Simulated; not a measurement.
The elements of this relaxed trial crystal are hidden behind letters.

```
lattice vectors (Å)
   4.8596    0.0000    0.0000
   0.0000    4.8596    0.0000
   0.0000    0.0000    4.8596
fractional positions
X 0.2271 0.7729 0.2271
X 0.2271 0.2271 0.7729
X 0.7729 0.7729 0.7729
X 0.7729 0.2271 0.2271
Z 0.5000 0.5000 0.5000
Q 0.5000 0.0000 0.0000
Q 0.0000 0.0000 0.5000
Q 0.0000 0.5000 0.0000
```

The calculation used an electronic-structure code, DFT PBE, scalar-relativistic, plane waves, PAW. The final run on the 8-atom cell used 420 eV, a Γ-centred 8×8×8 mesh, 0.10 eV smearing and no spin polarisation.

```
Space group                              : P-43m (No. 215)
Conventional cell                        : a = 4.860 Å
Volume per atom                          : 14.35 Å³
Density                                  : 5.73 g/cm³
Formation energy                         : −0.13 eV/atom
Gap on the 8×8×8 mesh of the 8-atom cell : 0 eV (the bands meet within 0.015 eV)
```

Energies are uncorrected and count from the elements' standard states at the same level.

Question: X is a p-block element of period 4, Z is a p-block element of period 4 and Q is a p-block element of period 2. Which elements are they?

Answer: X = Ga, Z = As, Q = N, so the formula is Ga4AsN3. Density times volume gives a mean mass of 5.73 × 14.35/1.6605 = 49.5 u per atom, and this set has 49.5 u. Ga is surrounded by 3 N at 2.05 Å and 1 As at 2.30 Å; As is surrounded by 4 Ga at 2.30 Å; around N lie 4 Ga at 2.05 Å. Other sets within the hints have nearly the same mass, so mass alone doesn't settle it; this one was computed.

The zero gap may come from the functional, which often closes small gaps. A structure relaxed within its symmetry needn't be a true minimum. Another cell of Ga4AsN3 relaxed alike, in P-4m2, lies 63 meV/atom lower, so this cell isn't the stable form at this level.

Wall-clock times with 8 atoms in the input, where recorded: PBE single point, 6.9 s; PBE cell relaxation (3 runs), 40 s to 4.9 min each. They ran on one thread of Arm Neoverse V1. Launch command: `dft run input.yaml --threads 1 --pin off --max-ram 2560MiB --backend cpu --events-out ev --progress --plain --runs-dir out`. Each time covers all that its run computed. The hosts were shared with other jobs. The program was a development build.
